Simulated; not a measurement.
The elements of this relaxed trial crystal are hidden behind letters.

```
lattice vectors (Å)
   5.5814   -2.3168    0.0000
   5.5814    2.3168    0.0000
  -0.0433    0.0000    3.5465
fractional positions
X 0.0000 0.0000 0.0000
Z 0.6568 0.6568 0.5050
Z 0.3432 0.3432 0.4950
Q 0.8650 0.8650 0.4952
Q 0.5000 0.5000 0.0000
Q 0.1350 0.1350 0.5048
```

Theory: DFT PBE, scalar-relativistic, plane waves, PAW, and for the lanthanide a 4f-in-core norm-conserving potential. Cutoff 690 eV, Γ-centred 8×8×10 mesh (6-atom cell), Gaussian smearing of 0.10 eV, no spin polarisation.

```
Space group                               : C2/m (No. 12)
Conventional cell                         : a = 11.163 Å, b = 4.634 Å, c = 3.547 Å, β = 90.7°
Volume per atom                           : 15.29 Å³
Density                                   : 6.27 g/cm³
Energy over the elements                  : −1.71 eV/atom
Gap on the 8×8×10 mesh of the 6-atom cell : 0 eV (a metal)
```

Energies are uncorrected and count from the elements' standard states at the same level.

Question: X is a lanthanide, Z is a p-block element of period 4 and Q is a p-block element of period 2. Which elements are they?

Answer: X = Tb, Z = Ga, Q = O, so the formula is TbGa2O3. Density times volume gives a mean mass of 6.27 × 15.29/1.6605 = 57.7 u per atom, and this set has 57.7 u. Around Tb lie 6 O at 2.32–2.33 Å and 8 Ga at 3.40 Å; Ga has 3 O at 2.33 Å, 2 O at 2.49 Å, 2 Ga at 3.12 Å and 4 Tb at 3.40 Å; around O on a site of symmetry m lie 3 Ga at 2.33 Å and 2 Tb at 2.33 Å; 1 more site not described. Other sets within the hints have nearly the same mass, so mass alone doesn't settle it; this one was computed.

An odd number of valence electrons (the lanthanide is held trivalent, its 4f shell in the core) allows no gap without spin; another valence of the lanthanide, a larger cell or a magnetic state could open one. A structure relaxed within its symmetry needn't be a true minimum. Another cell of the same search, in P4/mmm, lies 88 meV/atom lower, so this cell isn't the stable form at this level.

The lanthanide is trivalent by construction, without f bands, f moments or other valences. The reference runs of the other elements, and any phases without the lanthanide, used 420 eV, which shifts energies against them by under 10 meV/atom. The lanthanide's reference is the lowest of its hcp, dhcp and fcc cells.

Cost: 3 of the runs behind this (PBE cell relaxation; inputs of 6 atoms) took 32 s to 4.9 min of wall time each, on one thread of Intel Xeon 6975P-C (Granite Rapids). Launch command: `dft run input.yaml --threads 1 --pin off --max-ram 2816MiB --backend cpu --events-out ev --progress --plain --runs-dir out`. The hosts were shared, so the times are rough. The program was a development build.
